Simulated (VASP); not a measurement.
The system is AlCl.

```
CELL_PARAMETERS angstrom
0.00000 2.84863 2.84863
2.84863 0.00000 2.84863
2.84863 2.84863 0.00000
ATOMIC_POSITIONS crystal
Al 0.50000 0.50000 0.50000
Cl 0.00000 0.00000 0.00000
```

The cell was built by a generator and needn't be a form met in nature.

- Program: VASP 6.6.1
- Task: relaxation of cell and atoms
- Functional: PBE
- Potentials or basis: VASP PAW PBE potentials, release 64 (Al, Cl)
- Cutoff: 600 eV
- k mesh: 8 × 8 × 8
- Occupations: fermi-dirac, width 0.05 eV
- Spin: no spin polarisation

At the start: pressure 5.7 GPa; volume 23.12 Å³/atom.

Question: Where does the relaxation end?

Answer: Over 4 steps the energy falls by 79.1 meV/atom and the volume is 28.23 Å³/atom (+22.1 %); space group Fm-3m (No. 225, to 0.05 Å).

The path:
| step | energy change (eV) | largest force (eV/Å) | pressure (GPa) | volume (Å³) |
| --- | --- | --- | --- | --- |
| 1 | 0.0000 | 0.0000 | 5.73 | 46.23 |
| 2 | -0.1316 | 0.0000 | 2.00 | 51.99 |
| 3 | -0.1577 | 0.0000 | 0.21 | 55.94 |
| 4 | -0.1581 | 0.0000 | 0.01 | 56.46 |

Final structure:
```
Al Cl
1.0
     0.00000    3.04491    3.04491
     3.04491    0.00000    3.04491
     3.04491    3.04491    0.00000
Al Cl
1 1
Cartesian
  3.0449 3.0449 3.0449
  3.0449 3.0449 0.0000
```

Caveat: the volume moved by over 15 % at a fixed basis, so the end points are rough.

The PBE cell relaxation behind this (2 atoms in its input) took 12 s (wall time) on one MPI rank of Intel Xeon 6975P-C (Granite Rapids). The command was `mpirun -np 1 vasp_std > vasp.out`. The host was shared with other jobs, which can slow a run.
